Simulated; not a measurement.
Level of theory: DFT PBE, scalar-relativistic, plane waves, PAW, and for the lanthanide a 4f-in-core norm-conserving potential. Settings: cutoff 770 eV, Γ-centred meshes spaced at most about 0.3 Å⁻¹, and about 0.25 Å⁻¹ or finer for metals (2π included), Gaussian smearing. No spin polarisation.

These are static total energies at zero pressure.

Problem. Order these relaxed structures of Er5Br by energy, lowest first, with the energy over the lowest of them.
A.

Space group F-43m (No. 216). a = 9.224 Å, b = 9.224 Å, c = 9.224 Å, α = 90.00°, β = 90.00°, γ = 90.00°
| atom | site | symmetry | x | y | z |
| --- | --- | --- | --- | --- | --- |
| Er | 16e | .3m | 0.1226 | 0.3774 | 0.1226 |
| Er | 4d | -43m | 0.2500 | 0.2500 | 0.7500 |
| Br | 4a | -43m | 0.0000 | 0.0000 | 0.0000 |

B.

Space group P6/mmm (No. 191). a = 5.852 Å, b = 5.852 Å, c = 6.236 Å, α = 90.00°, β = 90.00°, γ = 120.00°
```tsv
atom	site	symmetry	x	y	z
Er	2c	-6m2	0.3333	0.6667	0.0000
Er	2d	-6m2	0.3333	0.6667	0.5000
Er	1b	6/mmm	0.0000	0.0000	0.5000
Br	1a	6/mmm	0.0000	0.0000	0.0000
```

C.

Space group P6/mmm (No. 191). a = 6.445 Å, b = 6.445 Å, c = 5.853 Å, α = 90.00°, β = 90.00°, γ = 120.00°
| atom | site | symmetry | x | y | z |
| --- | --- | --- | --- | --- | --- |
| Er | 3g | mmm | 0.0000 | 0.5000 | 0.5000 |
| Er | 2c | -6m2 | 0.3333 | 0.6667 | 0.0000 |
| Br | 1a | 6/mmm | 0.0000 | 0.0000 | 0.0000 |

Solution. B (0 meV/atom), A (76 meV/atom), C (276 meV/atom). Counting Er atoms around Br (those within 1.25 times the shortest such distance or 1.15 times the sum of covalent radii, 1.27 where that leaves under three; a plus sign parts nearer from farther groups; the shortest distance is added where it exceeds 1.18 times the sum of covalent radii): B has Br 8; A has Br 16 from 3.8 Å; C has Br 6+12 from 3.7 Å. All come from invented guesses. Even the lowest of the cells shown lies +0.20 eV/atom against the elements.

Cells relaxed within their symmetry can be saddle points. Some structure types and database cells were kept out of the candidates from the start, so a known form may be missing.

The lanthanide is trivalent by construction, without f bands, f moments or other valences. The reference runs of the other elements, and any phases without the lanthanide, used 420 eV, which shifts energies against them by under 10 meV/atom. The lanthanide's reference is the lowest of its hcp, dhcp and fcc cells.
